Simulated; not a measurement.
Input

```yaml
crystal:
  lattice:
    - [0.0, 3.5697553477, 3.5697553477]
    - [3.5697553477, 0.0, 3.5697553477]
    - [3.5697553477, 3.5697553477, 0.0]
  atoms:
    - { symbol: Pb, position: [0.125, 0.125, 0.125] }
    - { symbol: Pb, position: [0.875, 0.875, 0.875] }
hamiltonian:
  xc: revpbe
  pseudopotentials:
    kind: paw
    paw:
      Pb: "pseudopotentials/Pb.paw"
basis:
  ecutwfc: 420
  fft_grid_basis: typed
kpoints:
  mp_grid: { grid: [9, 9, 9], shift: [0, 0, 0] }
magnetization:
  spin_polarized: false
scf:
  occupations: { method: fermi_dirac, width: 0.1 }
  lower_state_search: "off"
output:
  stress: true
  write_density: true
  write_potential: true
  elf: true
  volumetric_format: npy
```

Output

```
Engine: dft, x86_64-unknown-linux-gnu
Pseudopotentials: kind: paw
Pseudopotential: Pb, paw, valence charge 14, recommended cutoff 420 eV (normal) 
Functional definition: revPBE
  parameter kappa = 1.245
  parameter beta = 0.06672455060314922
  exchange = pbe_x(kappa = kappa, mu = beta*pi^2/3)
  correlation = pbe_c(beta = beta)
Crystal: 2 atoms, lattice volume = 90.980 Å³
Basis set: ecut = 420 eV, 1807 PW (Γ)
Bands: 18, of which v1, the nominal top of the filled ones, is band 14 counted from 1 (13 counted from 0)
Symmetry: 48 space group operations
Space group: Fd-3m (ITA 227), of the structure as read, at distance tolerance 4.5e-5 Å
k-points: 35 of 729
Non-local potential: Pb, projectors of the file, l = 0: 2, l = 1: 2, l = 2: 2, l = 3: 2
PAW form: soft (Blöchl's): semilocal exchange-correlation on the pseudo side does not see the compensation charge
PAW frozen core: Pb, regenerated for the run's functional, and the local potential with it (the file was generated under x = pbe(κ = 0.804, μ = 0.2195149727645171), c = pbe(β = 0.06672455060314922))
PAW one-centre angular grid: Pb, 590 points (default); XC on 64 Gauss nodes
Initial density: superposition of atomic densities (neutral atoms: chi_scale 0, normalization atom), corrected by the library's trained network
Initial wavefunctions: pseudopotential atomic-orbital guess
Functional: x = revpbe(κ = 1.245, μ = 0.2195149727645171), c = pbe(β = 0.06672455060314922)
SCF iter   1: F=—  HF=-23834.112157 eV  |F-HF|=—  |Δ(HF+E_count)|=         —  Δρ=1.77e-3  dr2=1.08e-3  ethr=1.77e-3  ⟨swp⟩=6.1  Hψ=3248  notcnv=0
SCF iter   2: F=—  HF=-23834.111338 eV  |F-HF|=—  |Δ(HF+E_count)|=   8.20e-4  Δρ=6.48e-4  dr2=1.76e-4  ethr=3.84e-6  ⟨swp⟩=2.0  Hψ=1398  notcnv=0
SCF iter   3: F=—  HF=-23834.111765 eV  |F-HF|=—  |Δ(HF+E_count)|=   4.28e-4  Δρ=3.32e-4  dr2=5.80e-5  ethr=6.27e-7  ⟨swp⟩=2.0  Hψ=1134  notcnv=0
SCF iter   4: F=—  HF=-23834.111821 eV  |F-HF|=—  |Δ(HF+E_count)|=   5.56e-5  Δρ=7.67e-5  dr2=4.75e-6  ethr=2.07e-7  ⟨swp⟩=2.1  Hψ=833  notcnv=0
iter 5 did not close the SCF: its close was put off for the readings that it lacked (scf_convergence_deferred on its scf_iter line)
SCF iter   5: F=-23834.111823 eV  HF=-23834.111823 eV  |F-HF|=2.08e-7  |Δ(HF+E_count)|=   1.89e-6  Δρ=6.76e-6  dr2=3.68e-8  ethr=1.70e-8  ⟨swp⟩=2.0  Hψ=1128  notcnv=0
SCF iter   6: F=-23834.111823 eV  HF=-23834.111823 eV  |F-HF|=4.97e-9  |Δ(HF+E_count)|=   2.73e-7  Δρ=1.18e-6  dr2=6.78e-10  ethr=1.31e-10  ⟨swp⟩=6.5  Hψ=4184  notcnv=0
SCF 1 converged in 6 iterations: F = -23834.111823 eV  dr2 = 6.78e-10
SCF converged after 6 iterations
Free energy (F): -23834.111823 eV
Harris-Foulkes:  -23834.111823 eV  (|F-HF|=4.97e-9)
Internal energy: -23834.089766 eV  (E = F + TS)
E sigma→0 (E₀):  -23834.100794 eV
Entropy (-TS):   -0.022057 eV (-11.029 meV/atom)
Fermi energy:    5.938536 eV
--- Per-component energies (eV) ---
  E_band       = -208.407145
  E_kinetic    = 577.981503
  E_local      = -2863.103382  (includes V_loc(G=0)·N_el)
  E_nonlocal   = 699.189946
  E_hartree    = 1157.521550
  E_xc         = -439.425850
  E_vxc        = -261.262911  (∫ρ·V_xc dr)
  E_paw        = -20836.901220  (= ΣΔE_a)
  E_vpaw       = -676.256004  (= ΣTr[D̂ρ^β])
  E_aug_tail   = 0.000100  (compensation charges beyond the density's cutoff)
  E_ewald      = -2129.463088
  E_core_change = 0.110676  (= ΣΔE_core)
  E_smearing   = -0.022057  (= −TS)
  E_closure    = 0.000000  (closes the sum)
  Σ components = -23834.111823   (vs F -23834.111823, Δ=0.00e0)
--- Stress (GPa, compression-positive) ---
       -0.030800       0.000000      -0.000000
        0.000000      -0.030800       0.000000
       -0.000000       0.000000      -0.030800
  P = ⅓ Tr σ = -0.0308 GPa (-0.308 kbar)
--- Band table (eV; the first three rows and the last of 35) ---
  k-point 0: bands = ["-11.1087", "-11.1087", "-11.1087", "-11.0505", "-11.0505", "-10.7276", "-10.7276", "-10.7276", "-10.7209", "-10.7209", "-4.5696", "1.4778", "6.2897", "6.2897", "6.2897", "8.2704", "8.2704", "8.2704"]
  k-point 1: bands = ["-11.1181", "-11.1181", "-11.1063", "-11.0374", "-11.0374", "-10.7492", "-10.7492", "-10.7325", "-10.7015", "-10.7015", "-4.4788", "1.1894", "6.0835", "6.1112", "6.1112", "8.4575", "8.5001", "8.5001"]
  k-point 2: bands = ["-11.1322", "-11.1322", "-11.0999", "-11.0146", "-11.0146", "-10.7711", "-10.7711", "-10.7451", "-10.6845", "-10.6845", "-4.2183", "0.4864", "5.6370", "5.7728", "5.7728", "8.9280", "8.9280", "9.2276"]
  k-point 34: bands = ["-11.1805", "-11.1742", "-10.9987", "-10.9437", "-10.9173", "-10.8733", "-10.8681", "-10.8270", "-10.6343", "-10.6279", "-2.6080", "-1.9288", "3.7590", "4.1273", "8.0141", "8.5286", "9.9853", "10.6094"]
```

Command:

```sh
dft run input.yaml --threads 2 --pin off --max-ram 5120MiB --backend cpu --events-out ev --progress --plain --runs-dir out
```

On 2 threads of Intel(R) Xeon(R) 6975P-C (Granite Rapids) (shared host) this took about 1.2 s of wall time and 2 s of CPU time.
